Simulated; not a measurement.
input.yaml

```yaml
crystal:
  lattice:
    - [0.0, 2.4523337552, 2.4523337552]
    - [2.4523337552, 0.0, 2.4523337552]
    - [2.4523337552, 2.4523337552, 0.0]
  atoms:
    - { symbol: Lu, position: [0.0, 0.0, 0.0] }
hamiltonian:
  xc: r2scan
  pseudopotentials:
    kind: paw
    paw:
      Lu: "pseudopotentials/Lu.paw"
basis:
  ecutwfc: 500
  fft_grid_basis: typed
kpoints:
  mp_grid: { grid: [11, 11, 11], shift: [0, 0, 0] }
magnetization:
  spin_polarized: false
scf:
  occupations: { method: fermi_dirac, width: 0.1 }
relax:
  max_steps: 60
  f_tol: 0.01
  cell: {}
```

Terminal output

```
Engine: dft, x86_64-unknown-linux-gnu
Pseudopotentials: kind: paw
Pseudopotential: Lu, paw, valence charge 25, recommended cutoff 500 eV (meta_gga) 
Functional definition: r2SCAN
  parameter k0 = 0.174
  parameter k1 = 0.065
  parameter a1 = 4.9479
  exchange = r2scan_x(k0 = k0, k1 = k1, a1 = a1)
  correlation = r2scan_c
Crystal: 1 atoms, lattice volume = 29.496 Å³
Basis set: ecut = 500 eV, 725 PW (Γ), exchange–correlation on 108×108×108 points (64 copies of the dense FFT grid, shifted against one another)
Bands: 17, of which v1, the nominal top of the filled ones, is band 13 counted from 1 (12 counted from 0)
Symmetry: 48 space group operations
Space group: Fm-3m (ITA 225), of the structure as read, at distance tolerance 3.1e-5 Å
k-points: 56 of 1331
Non-local potential: Lu, projectors of the file, l = 0: 3, l = 1: 2, l = 2: 2, l = 3: 3
PAW form: soft (Blöchl's): semilocal exchange-correlation on the pseudo side does not see the compensation charge
PAW frozen core: Lu, regenerated for the run's functional (the file was generated under x = pbe(κ = 0.804, μ = 0.2195149727645171), c = pbe(β = 0.06672455060314922))
PAW one-centre angular grid: Lu, 974 points (default); XC on 160 Gauss nodes
Initial density: superposition of atomic densities (neutral atoms: chi_scale 0, normalization atom), corrected by the library's trained network
Initial wavefunctions: pseudopotential atomic-orbital guess
Functional: x = r2scan, c = r2scan; τ floored in thin density (d = 2e-4 eV/Å³)
SCF iter   1: F=—  HF=-14743.675050 eV  |F-HF|=—  |Δ(HF+E_count)|=         —  Δρ=9.01e-3  dr2=1.56e-2  dr2_τ=1.01e-2  ethr=1.77e-3  ⟨swp⟩=5.9  Hψ=5050  notcnv=0
SCF iter   2: F=—  HF=-14743.669640 eV  |F-HF|=—  |Δ(HF+E_count)|=   5.41e-3  Δρ=6.04e-3  dr2=4.03e-3  dr2_τ=2.16e-3  ethr=6.25e-5  ⟨swp⟩=3.6  Hψ=3192  notcnv=0
SCF iter   3: F=—  HF=-14743.663939 eV  |F-HF|=—  |Δ(HF+E_count)|=   5.70e-3  Δρ=3.14e-3  dr2=9.80e-4  dr2_τ=1.15e-4  ethr=1.61e-5  ⟨swp⟩=2.0  Hψ=2155  notcnv=0
SCF iter   4: F=—  HF=-14743.664793 eV  |F-HF|=—  |Δ(HF+E_count)|=   8.54e-4  Δρ=6.97e-4  dr2=1.55e-4  dr2_τ=4.10e-6  ethr=3.92e-6  ⟨swp⟩=2.0  Hψ=1673  notcnv=0
SCF iter   5: F=—  HF=-14743.664724 eV  |F-HF|=—  |Δ(HF+E_count)|=   6.90e-5  Δρ=1.98e-4  dr2=1.87e-5  dr2_τ=3.31e-7  ethr=6.21e-7  ⟨swp⟩=2.0  Hψ=1655  notcnv=0
SCF iter   6: F=—  HF=-14743.664724 eV  |F-HF|=—  |Δ(HF+E_count)|=   1.37e-7  Δρ=7.07e-5  dr2=1.29e-6  dr2_τ=1.98e-7  ethr=7.49e-8  ⟨swp⟩=2.0  Hψ=1451  notcnv=0
SCF iter   7: F=-14743.664722 eV  HF=-14743.664722 eV  |F-HF|=5.93e-9  |Δ(HF+E_count)|=   1.70e-6  Δρ=7.61e-6  dr2=1.84e-8  dr2_τ=2.89e-9  ethr=4.00e-10  ⟨swp⟩=4.8  Hψ=5258  notcnv=0
SCF 1 converged in 7 iterations: F = -14743.664722 eV  dr2 = 1.84e-8
relax step   1: F+E_penalty+E_count = -14743.66472223 eV  Δ(F+E_penalty+E_count) = +0.000e0 eV  max|allowed force component| = 0.000e0 eV/Å  Δτ_max = 0.0000 Å  P = -0.450 GPa  Ω = 29.496 Å³  (7 SCF iters, dr2 threshold 1.00e-7 eV, accepted)
Crystal: 1 atoms, lattice volume = 29.198 Å³
Initial density: handed on by an earlier stage of this run
Initial wavefunctions: those handed on with the density
iter 1 solved again at ethr=2.54e-7 eV; its pass at ethr=3.10e-3 eV (dr2=6.36e-5 eV) is discarded
SCF iter   1: F=—  HF=-14743.662999 eV  |F-HF|=—  |Δ(HF+E_count)|=         —  Δρ=4.80e-4  dr2=3.70e-5  dr2_τ=1.41e-3  ethr=2.54e-7  ⟨swp⟩=3.5  Hψ=6285  notcnv=0
SCF iter   2: F=—  HF=-14743.665246 eV  |F-HF|=—  |Δ(HF+E_count)|=   2.25e-3  Δρ=1.59e-4  dr2=4.68e-6  dr2_τ=3.87e-6  ethr=1.48e-7  ⟨swp⟩=3.0  Hψ=1778  notcnv=0
SCF iter   3: F=—  HF=-14743.665246 eV  |F-HF|=—  |Δ(HF+E_count)|=   3.79e-7  Δρ=1.18e-4  dr2=2.00e-6  dr2_τ=1.31e-7  ethr=1.87e-8  ⟨swp⟩=2.4  Hψ=1611  notcnv=0
SCF iter   4: F=—  HF=-14743.665246 eV  |F-HF|=—  |Δ(HF+E_count)|=   1.27e-7  Δρ=4.24e-5  dr2=6.38e-7  dr2_τ=7.00e-8  ethr=8.02e-9  ⟨swp⟩=2.0  Hψ=1651  notcnv=0
SCF iter   5: F=-14743.665246 eV  HF=-14743.665246 eV  |F-HF|=1.68e-8  |Δ(HF+E_count)|=   2.34e-8  Δρ=1.75e-5  dr2=6.35e-8  dr2_τ=5.03e-9  ethr=4.00e-10  ⟨swp⟩=4.5  Hψ=4712  notcnv=0
SCF 2 converged in 5 iterations: F = -14743.665246 eV  dr2 = 6.35e-8
relax step   2: F+E_penalty+E_count = -14743.66524567 eV  Δ(F+E_penalty+E_count) = -5.234e-4 eV  max|allowed force component| = 0.000e0 eV/Å  Δτ_max = 0.0000 Å  P = -0.036 GPa  Ω = 29.198 Å³  energy of the carried Pulay correction = +6.784e-5 eV  (5 SCF iters, dr2 threshold 1.00e-7 eV, accepted)
Initial wavefunctions: pseudopotential atomic-orbital guess (no wavefunctions were taken with the density)
iter 1 solved again at ethr=4.36e-9 eV; its pass at ethr=3.10e-3 eV (dr2=1.09e-6 eV) is discarded
SCF iter   1: F=—  HF=-14743.665171 eV  |F-HF|=—  |Δ(HF+E_count)|=         —  Δρ=3.44e-5  dr2=9.24e-8  dr2_τ=1.40e-7  ethr=4.36e-9  ⟨swp⟩=5.2  Hψ=9371  notcnv=0
SCF iter   2: F=—  HF=-14743.665172 eV  |F-HF|=—  |Δ(HF+E_count)|=   1.27e-6  Δρ=1.81e-5  dr2=2.93e-8  dr2_τ=5.32e-9  ethr=3.69e-10  ⟨swp⟩=2.5  Hψ=1677  notcnv=0
SCF iter   3: F=—  HF=-14743.665172 eV  |F-HF|=—  |Δ(HF+E_count)|=   1.76e-8  Δρ=5.65e-6  dr2=8.70e-9  dr2_τ=8.44e-10  ethr=1.17e-10  ⟨swp⟩=2.0  Hψ=1428  notcnv=0
SCF iter   4: F=—  HF=-14743.665172 eV  |F-HF|=—  |Δ(HF+E_count)|=   9.60e-9  Δρ=2.90e-6  dr2=1.48e-9  dr2_τ=1.66e-10  ethr=3.48e-11  ⟨swp⟩=2.4  Hψ=1852  notcnv=0
SCF iter   5: F=—  HF=-14743.665172 eV  |F-HF|=—  |Δ(HF+E_count)|=   1.03e-9  Δρ=1.10e-6  dr2=1.69e-10  dr2_τ=1.60e-11  ethr=5.91e-12  ⟨swp⟩=2.0  Hψ=1634  notcnv=0
SCF iter   6: F=—  HF=-14743.665172 eV  |F-HF|=—  |Δ(HF+E_count)|=  1.82e-11  Δρ=2.50e-7  dr2=6.92e-12  dr2_τ=1.30e-12  ethr=1.00e-12  ⟨swp⟩=5.8  Hψ=6011  notcnv=0
SCF iter   7: F=-14743.665172 eV  HF=-14743.665172 eV  |F-HF|=7.28e-12  |Δ(HF+E_count)|=  3.64e-12  Δρ=5.52e-8  dr2=7.38e-13  dr2_τ=5.92e-14  ethr=1.00e-12  ⟨swp⟩=5.6  Hψ=4120  notcnv=0
SCF 3 converged in 7 iterations: F = -14743.665172 eV  dr2 = 7.38e-13
relax step   3: F+E_penalty+E_count = -14743.66517227 eV  Δ(F+E_penalty+E_count) = +7.340e-5 eV  max|allowed force component| = 0.000e0 eV/Å  Δτ_max = 0.0000 Å  P = -0.038 GPa  Ω = 29.198 Å³  stress off target by 3.84e-2 GPa  SCF on the basis re-selected at this cell (its energy is not comparable with the rows above)  (7 SCF iters)
basis re-selected at this cell: Δ(F+E_penalty+E_count) = +7.340e-5 eV, ΔP = -0.003 GPa vs the last step (what re-selecting the basis moved, of the pressure what is left beyond the Pulay correction that the steps carried, after the strain that the cell walked since its last selection, with what the two solves' SCF thresholds leave and, on support functions, any second-order correction that the steps lacked; it is no measure of the basis error at this ecutwfc). This SCF's stress stands 3.84e-2 GPa from its target on what of the cell is left free (relax.cell.stress_tol is 5.00e-2 GPa) and its largest allowed force component is 0.00e0 eV/Å (relax.f_tol is 1.00e-2 eV/Å): within both
SCF converged after 7 iterations
Free energy (F): -14743.665172 eV
Harris-Foulkes:  -14743.665172 eV  (|F-HF|=7.28e-12)
Internal energy: -14743.615064 eV  (E = F + TS)
E sigma→0 (E₀):  -14743.640118 eV
Entropy (-TS):   -0.050108 eV (-50.108 meV/atom)
Fermi energy:    13.651196 eV
--- Per-component energies (eV) ---
  E_band       = -16.642242
  E_kinetic    = 418.354109
  E_local      = -6737.099244  (includes V_loc(G=0)·N_el)
  E_nonlocal   = 570.332889
  E_hartree    = 2822.336534
  E_xc         = -213.636565
  E_vxc        = -291.022074  (∫ρ·V_xc dr)
  E_paw        = -7383.809867  (= ΣΔE_a)
  E_vpaw       = 362.173324  (= ΣTr[D̂ρ^β])
  E_aug_tail   = 0.000013  (compensation charges beyond the density's cutoff)
  E_vtau       = 15.945738  (kinetic-family band-sum trace: ∫τ·v_τ [+ j·A + Jᵃ·Aᵃ] dr)
  E_ewald      = -4220.770458
  E_core_change = 0.677523  (= ΣΔE_core)
  E_smearing   = -0.050108  (= −TS)
  E_closure    = -0.000000  (closes the sum)
  Σ components = -14743.665172   (vs F -14743.665172, Δ=0.00e0)
--- Forces (eV/Å), atoms counted from 1 ---
  atom   1  Lu     0.00000000    -0.00000000     0.00000000
  max |Σ_I F_I| component: 2.10e-30 eV/Å
--- Stress (GPa, compression-positive) ---
       -0.038404      -0.000000      -0.000000
       -0.000000      -0.038404       0.000000
       -0.000000       0.000000      -0.038404
  P = ⅓ Tr σ = -0.0384 GPa (-0.384 kbar)
--- Relaxed structure (2 steps of the walk, 2 accepted, 1 SCFs on fresh bases) ---
  F+E_penalty+E_count = -14743.66517227 eV   max|allowed force component| = 0.000e0 eV/Å   (the final SCF, on the basis selected at the relaxed cell)
  cell:  # Å, volume = 29.1977 Å³
    - [-2.7862050338201873e-34, 2.4440290692200377, 2.4440290692200377]
    - [2.4440290692200377, -2.2929174148030154e-34, 2.4440290692200377]
    - [2.4440290692200377, 2.4440290692200377, 7.805553892067258e-35]
  atoms:
    - { symbol: Lu, position: [0.0, 0.0, 0.0] }
```

Command:

```sh
dft run input.yaml --threads 1 --pin off --max-ram 3584MiB --backend cpu --events-out ev --progress --plain --runs-dir out
```

On 1 thread of Intel(R) Xeon(R) Platinum 8259CL CPU @ 2.50GHz (Skylake/Cascade Lake) (shared host) this took about 15 s of wall time and 15 s of CPU time.
